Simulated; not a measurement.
A relaxation of cell and atoms of Al2GaN3, ordered on the zincblende lattice (P3m1) with 6 atoms a cell with a plane-wave code, at the level r2SCAN. The starting cell comes from a relaxation with PBE.

```yaml
crystal:
  lattice:
    - [3.1476870061, 0.0, 0.0]
    - [-1.5738435031, 2.7259769104, 0.0]
    - [0.0, 0.0, 7.7113464986]
  atoms:
    - { symbol: Al, position: [0.0, 0.0, -0.0029151646] }
    - { symbol: Al, position: [0.6666666667, 0.3333333333, 0.6690989182] }
    - { symbol: Ga, position: [0.3333333333, 0.6666666667, 0.333728787] }
    - { symbol: "N", position: [0.6666666667, 0.3333333333, 0.9167232899] }
    - { symbol: "N", position: [0.3333333333, 0.6666666667, 0.5902178204] }
    - { symbol: "N", position: [0.0, 0.0, 0.2431463491] }
kpoints:
  mp_grid: { grid: [12, 12, 4] }
hamiltonian:
  xc: r2scan
scf:
  occupations: { method: fermi_dirac, width: 0.02 }
relax:
  f_tol: 0.005
  cell: {}
output:
  write_density: true
  write_potential: true
  elf: true
  volumetric_format: npy
```

The trajectory has 5 recorded frames, each with fractional positions and then forces in eV/Å along x, y and z. Some frames, the last among them, repeat a geometry solved again on a basis re-selected at its cell; pressure is positive in compression.

Step 1: energy 0.0 meV/atom from step 1, largest force component 0.087 eV/Å, pressure -5.13 GPa; a = 3.148 Å, b = 3.148 Å, c = 7.711 Å, α = 90.00°, β = 90.00°, γ = 120.00°
```
Al 0.0000 0.0000 0.9971     0.000   0.000   0.036
Al 0.6667 0.3333 0.6691     0.000   0.000  -0.011
Ga 0.3333 0.6667 0.3337     0.000   0.000  -0.022
N  0.6667 0.3333 0.9167     0.000   0.000  -0.022
N  0.3333 0.6667 0.5902     0.000   0.000  -0.067
N  0.0000 0.0000 0.2431     0.000   0.000   0.087
```

Step 2: energy -3.9 meV/atom from step 1, largest force component 0.013 eV/Å, pressure -2.26 GPa; a = 3.132 Å, b = 3.132 Å, c = 7.673 Å, α = 90.00°, β = 90.00°, γ = 120.00°
```
Al 0.0000 0.0000 0.9974     0.000   0.000  -0.006
Al 0.6667 0.3333 0.6688     0.000   0.000   0.011
Ga 0.3333 0.6667 0.3338     0.000   0.000  -0.001
N  0.6667 0.3333 0.9166     0.000   0.000   0.004
N  0.3333 0.6667 0.5897     0.000   0.000  -0.013
N  0.0000 0.0000 0.2437     0.000   0.000   0.005
```

Step 3: energy -4.8 meV/atom from step 1, largest force component 0.017 eV/Å, pressure +0.10 GPa; a = 3.120 Å, b = 3.120 Å, c = 7.643 Å, α = 90.00°, β = 90.00°, γ = 120.00°
```
Al 0.0000 0.0000 0.9973     0.000   0.000   0.017
Al 0.6667 0.3333 0.6689     0.000   0.000  -0.011
Ga 0.3333 0.6667 0.3338     0.000   0.000  -0.005
N  0.6667 0.3333 0.9167     0.000   0.000  -0.007
N  0.3333 0.6667 0.5897     0.000   0.000   0.005
N  0.0000 0.0000 0.2436     0.000   0.000   0.001
```

Step 4: energy -4.8 meV/atom from step 1, largest force component 0.002 eV/Å, pressure 0.00 GPa; a = 3.120 Å, b = 3.120 Å, c = 7.644 Å, α = 90.00°, β = 90.00°, γ = 120.00°
```
Al 0.0000 0.0000 0.9974     0.000   0.000  -0.002
Al 0.6667 0.3333 0.6688     0.000   0.000   0.002
Ga 0.3333 0.6667 0.3338     0.000   0.000   0.000
N  0.6667 0.3333 0.9167     0.000   0.000   0.001
N  0.3333 0.6667 0.5897     0.000   0.000   0.000
N  0.0000 0.0000 0.2437     0.000   0.000  -0.001
```

Step 5: energy -4.7 meV/atom from step 1, largest force component 0.002 eV/Å, pressure 0.00 GPa; a = 3.120 Å, b = 3.120 Å, c = 7.644 Å, α = 90.00°, β = 90.00°, γ = 120.00°
```
Al 0.0000 0.0000 0.9974     0.000   0.000  -0.002
Al 0.6667 0.3333 0.6688     0.000   0.000   0.002
Ga 0.3333 0.6667 0.3338     0.000   0.000   0.000
N  0.6667 0.3333 0.9167     0.000   0.000   0.001
N  0.3333 0.6667 0.5897     0.000   0.000   0.000
N  0.0000 0.0000 0.2437     0.000   0.000  -0.001
```

In 4 steps the volume changed by -2.6 %; between the first SCF and the last, each on a basis chosen for its cell, the energy fell by 4.7 meV an atom. Final cell: the symmetry is P3m1 (No. 156, trigonal); conventional cell a = 3.120 Å, c = 7.644 Å, 10.74 Å³ an atom. Al has 4 N at 1.88–1.90 Å; Al has 4 N at 1.89–1.90 Å; Ga has 4 N at 1.93–1.96 Å; N has 4 Al at 1.89–1.90 Å; N has 3 Al at 1.90 Å and 1 Ga at 1.96 Å; N has 1 Al at 1.88 Å and 3 Ga at 1.93 Å.

Command: `dft run input.yaml --threads 4 --pin off --max-ram 6451MiB --backend cpu --events-out ev --progress --plain --runs-dir out`.

Question: What wall time did it need on 4 threads of Arm Neoverse V1, with other jobs on the host, load about 1.5 per core, and what peak of host memory did it reach?

Answer: About 31 s, with a peak of 0.57 GiB.

Simulation only: spin-unpolarised, and no claim that this is the phase found in nature.
